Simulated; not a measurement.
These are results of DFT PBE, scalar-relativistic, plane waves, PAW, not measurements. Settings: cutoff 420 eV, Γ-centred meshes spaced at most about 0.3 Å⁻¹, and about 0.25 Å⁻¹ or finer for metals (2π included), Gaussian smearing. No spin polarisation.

All energies are static (0 K, no zero-point motion).

Question: Order these relaxed structures of Li4Si by energy, lowest first, with the energy over the lowest of them.
A.

```xyz
10
Lattice="5.7759 0.0000 0.0000 0.0000 5.7759 0.0000 0.0000 0.0000 4.4924" Properties=species:S:1:pos:R:3 pbc="T T T"
Li    1.2820    2.3710    2.2462
Li    4.4939    3.4050    2.2462
Li    4.1700    0.5170    0.0000
Li    1.6059    5.2589    0.0000
Li    3.4050    1.2820    2.2462
Li    2.3710    4.4939    2.2462
Li    0.5170    1.6059    0.0000
Li    5.2589    4.1700    0.0000
Si    2.8880    2.8880    0.0000
Si    0.0000    0.0000    2.2462
```

B.

```xyz
5
Lattice="2.2275 1.2860 4.3853 -2.2275 1.2860 4.3853 0.0000 -2.5721 4.3853" Properties=species:S:1:pos:R:3 pbc="T T T"
Li    0.0000    0.0000   11.6659
Li    0.0000    0.0000    1.4899
Li    0.0000    0.0000    9.2260
Li    0.0000    0.0000    3.9298
Si    0.0000    0.0000    6.5779
```

Answer: B (0 meV/atom), A (87 meV/atom). Forms: B R-3m; A P4/mnc. Counting Li atoms around Si (those within 1.25 times the shortest such distance or 1.15 times the sum of covalent radii; a plus sign parts nearer from farther groups): B has Si 8+6; A has Si 12. Both come from invented guesses.

Cells relaxed within their symmetry can be saddle points. Some structure types and database cells were kept out of the candidates from the start, so a known form may be missing.
